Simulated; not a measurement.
**Single run: NiO**

Run with:

```bash
dft run input.yaml --threads 1 --pin off --max-ram 2560MiB --backend cpu --events-out ev --progress --plain --runs-dir out
```

The input file (plane waves):

```yaml
crystal:
  lattice:
    - [0.0, 2.10057, 2.10057]
    - [2.10057, 0.0, 2.10057]
    - [2.10057, 2.10057, 0.0]
  atoms:
    - { symbol: Ni, position: [0.0, 0.0, 0.0] }
    - { symbol: O, position: [0.5, 0.5, 0.5] }
  symmetry: { tolerance: 0.0003 }
kpoints:
  mp_grid: { grid: [7, 7, 7], shift: [0, 0, 0] }
magnetization:
  spin_polarized: true
  spin_orbit: true
scf:
  occupations: { method: fermi_dirac }
  max_iter: 80
hamiltonian:
  pseudopotentials: { kind: nc }
  xc: r2scan
  hubbard:
    projectors: all-electron-ortho-atomic
    sites: [{ species: Ni, l: d, u_eff: 3.1 }]
basis:
  ecutwfc: 500
output:
  forces: true
  stress: true
  eigenvalues: true
```

Origin of the cell: a known structure type with other elements, at an estimated volume, so it need not be a known compound.

Output:

```
Error: 2 input errors — fix all and re-run
  1. inconsistent input (magnetization.spin_orbit, magnetization.noncollinear): true requires noncollinear: true — spin–orbit coupling acts on 2-spinor wavefunctions; set both flags
  2. inconsistent input (magnetization.spin_orbit, hamiltonian.pseudopotentials.kind): true requires a fully-relativistic hamiltonian.pseudopotentials.kind (nc_fr or paw_fr), or kind: all_electron without datasets and paw, which then solves Dirac's equation on LAPW. paw_fr resolves this project's PAW files (source: dft) by j as it reads them
```

Task: What went wrong?

Result: It holds spin-orbit coupling on scalar files: `magnetization` typed as { spin_polarized: true, spin_orbit: true }; `hamiltonian.pseudopotentials` typed as { kind: nc }. The input was rejected before any iteration.

The run behind this (2 atoms in its input) lasted 0.02 s of wall time on one thread of Intel Xeon 6975P-C (Granite Rapids). The host was shared, and the program was a development build.
